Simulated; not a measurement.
Two free-standing sheets computed with a PAW code: BaF2 (1T monolayer, relaxed with r2SCAN, a = 4.205 Å); CaI2 (2H monolayer, relaxed with r2SCAN, a = 4.360 Å). These are one-electron levels of isolated sheets against the vacuum level; interface dipoles and quasiparticle corrections are left out. Computed values alone, no measurements; non-magnetic cells, some hypothetical.

| level | BaF2 valence top (eV) | BaF2 conduction bottom (eV) | CaI2 valence top (eV) | CaI2 conduction bottom (eV) |
| --- | --- | --- | --- | --- |
| PBE | -7.64 | -1.42 | -6.71 | -3.41 |
| r2SCAN | -8.03 | -0.95 | -7.05 | -3.35 |
| HSE06 | -9.07 | -1.10 | -7.40 | -3.10 |
| HSE06+SOC | -9.01 | -1.10 | -7.03 | -3.09 |
| PBE0 | -9.48 | -0.79 | -7.77 | -2.76 |

**Question.** Work out the band offsets of the pair with HSE06+SOC.

**Answer.** Valence offset: -7.03 − (-9.01) = 1.98 eV, with CaI2 on top. Conduction offset: |-1.10 − (-3.09)| = 1.99 eV, with CaI2 lower.

**Question.** Which type of alignment is that, and where do carriers collect?

**Answer.** Type I: both edges of CaI2 lie inside the gap of BaF2, so electrons and holes collect in CaI2. All levels in the table give this type.

**Question.** What is the lattice mismatch?

**Answer.** (4.360 − 4.205)/4.205 = +3.7 %, so a stack forms a moiré pattern or strains both layers.

**Question.** Do the edges of BaF2 straddle the water redox levels at pH 0, −4.44 and −5.67 eV?

**Answer.** The conduction bottom, -1.10 eV, lies 3.34 eV above H⁺/H₂, and the valence top, -9.01 eV, 3.34 eV below O₂/H₂O: yes, before overpotentials and solvation.

Only the levels marked +SOC include spin-orbit coupling.

Where an edge lies off the special points, it is a point of the mesh or the k point where a search put PBE's edge or least direct gap, reused for the other functionals, whose own edges may lie a little apart; PBE's own value is read along its path and can be a few hundredths of an eV high.

The meshes of the hybrids are coarse, so their gaps aren't converged to the digits shown.

Timing: 14 timed runs behind this (inputs of 3 atoms) needed 7.1 s to 1.8 min of wall time each (median 46 s), on 2 threads of AMD EPYC 7R13 (Zen 3), plus one NVIDIA H100 GPU for 10 of the runs. For example: PBE band structure (2 runs), 7.1 to 16 s each on 2 threads; r2SCAN relaxation (2 runs), 8.1 to 45 s each on one NVIDIA H100 GPU, with 2 threads; PBE relaxation (2 runs), 13 s to 1.7 min each on one NVIDIA H100 GPU, with 2 threads; PBE0 single point (2 runs), 48 to 92 s each on one NVIDIA H100 GPU, with 2 threads. This isn't a like-for-like benchmark. The hosts were shared with other jobs. The program was a development build.
